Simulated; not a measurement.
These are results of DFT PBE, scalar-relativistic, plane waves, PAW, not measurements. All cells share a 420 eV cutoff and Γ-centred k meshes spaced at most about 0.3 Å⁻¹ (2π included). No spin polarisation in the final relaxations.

All energies are static (0 K, no zero-point motion).

Two forms of MgZnO2 were relaxed alike.

A.

```xyz
4
Lattice="3.0397 0.0000 0.0000 0.0000 3.0397 0.0000 0.0000 0.0000 4.2877" Properties=species:S:1:pos:R:3 pbc="T T T"
Mg    1.5199    1.5199    2.1438
Zn    0.0000    0.0000    0.0000
O     0.0000    0.0000    2.1438
O     1.5199    1.5199    0.0000
```

B.

```xyz
4
Lattice="1.6344 0.9436 5.2985 -1.6344 0.9436 5.2985 0.0000 -1.8873 5.2985" Properties=species:S:1:pos:R:3 pbc="T T T"
Mg    0.0000    0.0000    7.9701
Zn    0.0000    0.0000   15.8817
O     0.0000    0.0000   13.8859
O     0.0000    0.0000    5.9752
```

Task: Which would you expect to be lower, and how large is the difference?

Result: B is lower, by 27 meV/atom. A has Mg and Zn ordered on rock salt sites, space group P4/mmm (No. 123), 9.9 Å³/atom and a gap of 1.47 eV on its mesh; B has Mg and Zn ordered on zinc blende sites, space group R3m (No. 160), 12.3 Å³/atom and a gap of 1.64 eV. Counting O atoms around Mg and Zn (those within 1.25 times the shortest such distance or 1.15 times the sum of covalent radii), A has Mg 6, Zn 6 and B has Mg 4, Zn 4. The lower one is the more open, so pressure narrows the difference. Both come from invented guesses.

Kohn–Sham gaps at this level usually fall short of measured ones. With atoms moved at random, R3m came back. Other cells relaxed within their symmetry can be saddle points.

Of two of the runs behind this (PBE cell relaxation; inputs of 4 atoms), the shorter took 10 s of wall time and the longer 2.3 min, on one thread of Intel Xeon at 2.7 GHz. Launch command: `dft run input.yaml --threads 1 --pin off --max-ram 2560MiB --backend cpu --events-out ev --progress --plain --runs-dir out`. The hosts were shared with other jobs. The program was a development build.
